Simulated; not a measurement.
**Two states of MnGeO₃**

```xyz
10
Lattice="5.0113 0.0000 0.0000 -2.4345 5.0402 0.0000 0.0000 0.0000 20.4910" Properties=species:S:1:pos:R:3 pbc="T T T"
Mn    0.7647    0.9487    9.5843
Mn    0.8145    4.6896    8.5000
Ge    3.2857    3.0263   10.5230
Ge    0.7667    3.7949   11.8602
O     1.7547    4.2776   10.2525
O    -0.7978    4.6163   11.3520
O    -1.0305    3.8398    8.8340
O     2.2657    2.5495   11.9910
O    -0.0877    2.2343   10.9086
O     2.5983    1.7374    9.2994
```

Single point with r2SCAN, with U_eff = 3.3 eV on Mn d (all-electron-ortho-atomic projectors), dipole correction along c. Cutoff 500 eV, PAW datasets, 4×4×1 (shifted by 0, 0.5, 0 steps) k mesh, fermi-dirac filling (width 0.1 eV).

State A: Mn1 up, Mn2 up (collinear spin). State B: Mn1 up, Mn2 down (collinear spin).

Problem. Which state is lower, and how do they differ?

Solution. State B is lower by 1.9 meV an atom at zero smearing. So small a gap isn't resolved on this mesh where a state is a metal.

```
state  free energy (meV/atom)  largest moment in a small sphere (μB)  net moment (μB/cell)           gap on mesh (eV)  pressure (GPa)  largest force (eV/Å)
    A                     2.2                                   4.07                  9.99  0.03 (under the smearing)            -2.9                  5.15
    B                     0.0                                   4.06                  0.27                      metal            -3.0                  5.21
```

Origin: a slab in vacuum, so it need not be a known compound. Caveats: the exchange-correlation potential is rough where the density is thin; another magnetic order, which this cell may not hold, can open a gap; the k mesh is coarse if the cell is a metal; atoms or cell far from equilibrium; stress is the mean over slab and vacuum.

Of two timed runs behind this (inputs of 10 atoms), the shorter took 4.3 min of wall time and the longer 5.6 min, on 2 threads (processor not recorded). The program was a development build.
